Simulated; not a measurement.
Sc2C:

```
CELL_PARAMETERS angstrom
0.00000 2.82095 2.82095
2.82095 0.00000 2.82095
2.82095 2.82095 0.00000
ATOMIC_POSITIONS crystal
Sc 0.75000 0.75000 0.75000
Sc 0.25000 0.25000 0.25000
C 0.00000 0.00000 0.00000
```

The cell was built by a generator and needn't be a form met in nature.

Base run:

- Program: an electronic-structure code
- Functional: r2SCAN
- Potentials or basis: built-in PAW
- Cutoff: 500 eV
- Density cutoff: 2000 eV
- k mesh: 8 × 8 × 8
- Occupations: fermi-dirac, width 0.05 eV
- Spin: no spin polarisation

Its results: band gap on the k mesh none (metal or under the smearing width); pressure -1.2 GPa.

**Question.** The run is repeated on the same cell with these changes: hubbard terms from none to Sc d U = 2 eV; hubbard projectors from none to ortho-atomic (the default). What comes out?

**Answer.** Band gap on the k mesh none (metal or under the smearing width); pressure 1.6 GPa.

Caveats: the PAW data sets come from PBE, with cores solved anew for the run's functional, which leaves a small shift of forces and pressure; the density of states is complete only up to the lowest level of the last band computed; U without spin polarisation on a metal has little footing (some runs); the U is typed as a test and isn't derived for this compound (some runs).

Not every run made on this cell is shown here.

Time and hardware: of two timed runs behind this (inputs of 3 atoms), the shorter needed 2.9 s of wall time and the longer 3.4 s, on 2 threads of Arm Neoverse V2. Launch command: `dft run input.yaml --threads 2 --pin off --max-ram 5632MiB --backend cpu --events-out ev --progress --plain --runs-dir out`. The hosts were shared, so the times are rough. The program was a development build.
